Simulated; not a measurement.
The elements of this relaxed trial crystal are hidden behind letters.

```
lattice vectors (Å)
   2.2767   -4.0750    0.0000
   2.2767    4.0750    0.0000
   0.0000    0.0000    9.1207
fractional positions
X 0.0000 0.0000 0.7500
X 0.5000 0.5000 0.5000
X 0.0000 0.0000 0.2500
Z 0.6695 0.3305 0.7515
Z 0.1692 0.8308 0.5000
Z 0.6695 0.3305 0.2485
Z 0.1669 0.8331 0.0000
Z 0.3305 0.6695 0.7515
Z 0.8308 0.1692 0.5000
Z 0.3305 0.6695 0.2485
Z 0.8331 0.1669 0.0000
Q 0.5000 0.5000 0.0000
```

Theory: DFT PBE, scalar-relativistic, plane waves, PAW. The final run on the 12-atom cell used 420 eV, a Γ-centred 10×10×4 mesh, 0.10 eV smearing and no spin polarisation.

| Quantity | Value |
| --- | --- |
| Space group | Cmmm (No. 65) |
| Conventional cell | a = 4.553 Å, b = 8.150 Å, c = 9.121 Å |
| Volume per atom | 14.10 Å³ |
| Density | 4.56 g/cm³ |
| Formation energy | −0.40 eV/atom |
| Gap on the 10×10×4 mesh of the 12-atom cell | 0 eV (a metal) |

Energies are uncorrected and count from the elements' standard states at the same level.

Problem. X is a d-block element of period 4, Z is a p-block element of period 3 and Q is a d-block element of period 5. Which elements are they?

Solution. X = Ti, Z = Si, Q = Mo, so the formula is Ti3Si8Mo. Density times volume gives a mean mass of 4.56 × 14.10/1.6605 = 38.7 u per atom, and this set has 38.7 u. Ti on a site of symmetry mm2 is surrounded by 10 Si at 2.65–2.69 Å, 2 Mo at 3.22 Å and 2 Ti at 3.22 Å; Si on a site of symmetry m has 5 Si at 2.63–2.76 Å, 1 Mo at 2.65 Å, 4 Ti at 2.66–2.69 Å and 4 Si at 3.21–3.23 Å; around Mo lie 10 Si at 2.65–2.71 Å and 4 Ti at 3.22 Å; 3 more sites not described. Other sets within the hints have nearly the same mass, so mass alone doesn't settle it; this one was computed.

Symmetry constrained the relaxation, so the result can be a saddle point.

Wall time of the runs with 12 atoms in the input, where recorded: PBE single point (2 runs), 8.9 to 49 s each; PBE cell relaxation (2 runs), 63 s to 5.1 min each. They ran on one thread of Arm Neoverse V1. Launch command: `dft run input.yaml --threads 1 --pin off --max-ram 2560MiB --backend cpu --events-out ev --progress --plain --runs-dir out`. The times give a sense of scale, and aren't a controlled comparison. The hosts were shared, so the times are rough. The program was a development build.
